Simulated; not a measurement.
# Mg started in the widest void in β-Si3N4, 43 atoms, charge +2 (first site at 0.068, 0.075, 0.448 in fractions of the cell)

All numbers come from an electronic-structure code (PAW, plane waves, no spin–orbit coupling) at the single k point (¼, ¼, ¼) without its symmetry partners. The atoms were relaxed with PBEsol in a fixed cell; other functionals are single points on those atoms unless said otherwise. The valence top and gap of the host come from its small cell on a dense mesh, with the band extrema sought between the mesh points, lined up by the mean potential, PBEsol gap 4.19 eV, HSE06 gap 5.76 eV. The charge correction uses an assumed dielectric constant of 8.

Cell: a = 7.625 Å, b = 7.625 Å, c = 8.731 Å, α = 90.00°, β = 90.00°, γ = 120.00°.

Nearest atoms after relaxation, from the placed atom (for vacancies from the middle of the vacant sites): N at 2.39 Å, N at 2.39 Å, N at 2.39 Å, N at 2.39 Å, N at 2.41 Å, N at 2.41 Å, Si at 2.82 Å, Si at 2.82 Å.

Chemical potentials μ are those of reference phases of the elements at zero temperature by the same functional (the usual solids, diamond for C, grey Sn, and the molecules H2, N2, O2, F2, Cl2, Br2 and S8).

```
functional  E(defect) − E(host) − Σ nμ + q·E_VBM (eV)  monopole (eV)  alignment (eV)  formation energy at E_F = VBM (eV)  moment (μB)            wall time, shared host
    PBEsol                                      -3.84           1.33            0.93                               -1.58  0 (no spin)  34 s on NVIDIA H100 (relaxation)
```

Question: Estimate the formation energy and moment that HSE06 gives on these atoms.

Answer: -3.03 eV at E_F = VBM (-5.34 eV before the monopole term 1.33 eV and the alignment 0.98 eV), moment 0 (no spin).

HSE06 one-electron levels near the gap (the ten most localised at most), from the host's valence top, not corrected for the charge's images:

```csv
level (eV),spin,filling,atoms sharing it,element of the atom with most weight
5.68,both,0.00,7.3,Mg
```

All elements are taken at their own reference at once; growth conditions shift these energies, within the limits that competing phases set.

One k point and a cell of this size can leave errors of several tenths of an eV in such numbers.
